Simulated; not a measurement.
The calculation used DFT PBE, scalar-relativistic, plane waves, PAW. The screen uses 420 eV, coarse Γ-centred meshes (up to 0.6 Å⁻¹ on the start cell), Gaussian smearing of 0.2 eV, tolerances of 0.08 eV/Å and 0.8 GPa and 16 steps at most, with the symmetry of each start kept. No spin polarisation. Energies are free energies per atom, good to about 0.1 eV/atom between metallic cells, end volumes are rough, and groups of ends are read at 0.1 Å.

Two trial cells of TaIn₄, not yet relaxed:

A.

```cif
data_structure
_symmetry_space_group_name_H-M 'Cmmm'
_symmetry_Int_Tables_number 65
_cell_length_a 5.7918
_cell_length_b 6.6806
_cell_length_c 6.0846
_cell_angle_alpha 90.000
_cell_angle_beta 90.000
_cell_angle_gamma 90.000
_cell_volume 235.43
loop_
_atom_site_label
_atom_site_type_symbol
_atom_site_symmetry_multiplicity
_atom_site_Wyckoff_symbol
_atom_site_fract_x
_atom_site_fract_y
_atom_site_fract_z
_atom_site_occupancy
Ta1 Ta 2 c 0.50000 0.00000 0.50000 1
In1 In 8 m 0.25000 0.25000 0.29394 1
```

B.

```cif
data_structure
_symmetry_space_group_name_H-M 'F-43m'
_symmetry_Int_Tables_number 216
_cell_length_a 8.0167
_cell_length_b 8.0167
_cell_length_c 8.0167
_cell_angle_alpha 90.000
_cell_angle_beta 90.000
_cell_angle_gamma 90.000
_cell_volume 515.22
loop_
_atom_site_label
_atom_site_type_symbol
_atom_site_symmetry_multiplicity
_atom_site_Wyckoff_symbol
_atom_site_fract_x
_atom_site_fract_y
_atom_site_fract_z
_atom_site_occupancy
Ta1 Ta 4 c 0.25000 0.25000 0.25000 1
In1 In 16 e 0.13061 0.36939 0.63061 1
```

Question: Which is lower as given, and which after relaxing?

Answer: As given, B is lower by 0.51 eV/atom. Relaxed, A is lower by 0.44 eV/atom, so the order turns round. A goes from Cmmm at 23.5 Å³/atom to P4/mmm at 26.4 Å³/atom and gains 1.06 eV/atom. B goes from F-43m at 25.8 Å³/atom to F-43m at 27.1 Å³/atom and gains 0.10 eV/atom. The closest pair in A goes from In–In at 2.51 Å to Ta–In at 2.90 Å. The closest pair in B goes from In–In at 2.71 Å to In–In at 2.88 Å. At the end: counting all near atoms (those within 1.25 times the shortest distance at each site; a plus sign parts nearer from farther groups), A has Ta 8, In 7 and B has Ta 12, In 6+3. The lowest end among all the guesses of this search lies 0.27 eV/atom under the better of the two.

These runs have no spin–orbit coupling, which can matter for Ta.

Of two of the runs behind this (PBE cell relaxation; inputs of 5 atoms), the shorter took 18 s of wall time and the longer 33 s, on one thread of Arm Neoverse V2. Launch command: `dft run input.yaml --threads 1 --pin off --max-ram 2560MiB --backend cpu --events-out ev --progress --plain --runs-dir out`. The hosts were shared with other jobs. The program was a development build.
